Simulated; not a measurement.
The calculation used DFT PBE, scalar-relativistic, plane waves, PAW. Settings: cutoff 420 eV, Γ-centred meshes spaced at most about 0.3 Å⁻¹, and about 0.25 Å⁻¹ or finer for metals (2π included), Gaussian smearing. No spin polarisation.

Temperature and zero-point effects are left out.

Compare these two cells of Ba2HfC2, each relaxed at this level.

1.

```yaml
crystal:
  lattice:
    - [5.21657, 0.00000, 0.00000]
    - [0.00000, 5.21657, 0.00000]
    - [0.00000, 0.00000, 4.77548]
  atoms:
    - { symbol: Ba, position: [0.00000, 0.50000, 0.50000] }
    - { symbol: Ba, position: [0.50000, 0.00000, 0.50000] }
    - { symbol: Hf, position: [0.00000, 0.00000, 0.00000] }
    - { symbol: C, position: [0.50000, 0.50000, 0.13381] }
    - { symbol: C, position: [0.50000, 0.50000, 0.86619] }
```

2.

```yaml
crystal:
  lattice:
    - [7.39539, 0.00000, 0.00000]
    - [-3.69769, 6.40459, 0.00000]
    - [0.00000, 0.00000, 5.87199]
  atoms:
    - { symbol: Ba, position: [0.50000, 0.00000, 0.50000] }
    - { symbol: Ba, position: [0.00000, 0.50000, 0.50000] }
    - { symbol: Ba, position: [0.50000, 0.50000, 0.50000] }
    - { symbol: Ba, position: [0.00000, 0.00000, 0.00000] }
    - { symbol: Hf, position: [0.33333, 0.66667, 0.00000] }
    - { symbol: Hf, position: [0.66667, 0.33333, 0.00000] }
    - { symbol: C, position: [0.00000, 0.00000, 0.50000] }
    - { symbol: C, position: [0.50000, 0.00000, 0.00000] }
    - { symbol: C, position: [0.00000, 0.50000, 0.00000] }
    - { symbol: C, position: [0.50000, 0.50000, 0.00000] }
```

Task: Which would you expect to be lower, and how large is the difference?

Result: Cell 2 is lower, by 208 meV/atom. Cell 1 has space group P4/mmm (No. 123), 26.0 Å³/atom and no gap on its mesh; cell 2 has space group P6/mmm (No. 191), 27.8 Å³/atom and no gap. Counting C atoms around Ba and Hf (those within 1.25 times the shortest such distance or 1.15 times the sum of covalent radii, 1.27 where that leaves under three; the shortest distance is added where it exceeds 1.18 times the sum of covalent radii), cell 1 has Ba 4, Hf 8 from 3.7 Å and cell 2 has Ba 2, Hf 3. Cell 1 holds C–C pairs (shortest 1.28 Å); in cell 2 the shortest C–C distance is 3.70 Å. The lower one is the more open, so pressure narrows the difference. Even the lower one lies +0.76 eV/atom against the reference forms of the elements (uncorrected), so neither is stable at this level. In cell 1, Ba has 4 C at 3.14 Å, 4 Hf at 3.54 Å, 4 Ba at 3.69 Å and 4 C at 4.00 Å; Hf has 8 Ba at 3.54 Å and 8 C at 3.74 Å; C is surrounded by 1 C at 1.28 Å, 4 Ba at 3.14 Å, 1 C at 3.50 Å, 4 Hf at 3.74 Å and 4 Ba at 4.00 Å. In cell 2, Ba on a site of symmetry mmm is surrounded by 2 C at 2.94 Å, 4 Hf at 3.63 Å, 4 Ba at 3.70 Å and 2 C at 3.70 Å; around Hf lie 3 C at 2.13 Å, 6 Ba at 3.63 Å, 3 Hf at 4.27 Å and 3 Ba at 4.27 Å; C on a site of symmetry 6/mmm has 2 Ba at 2.94 Å and 6 Ba at 3.70 Å; 2 more sites not described. Both come from invented guesses. The lowest form computed isn't among them: it has space group C2/m (No. 12), 25.8 Å³/atom and lies 0.57 eV/atom below the best shown.

Spin–orbit coupling, which can matter for Hf, is left out. Cells relaxed within their symmetry can be saddle points. Some structure types and database cells were kept out of the candidates from the start, so a known form may be missing.
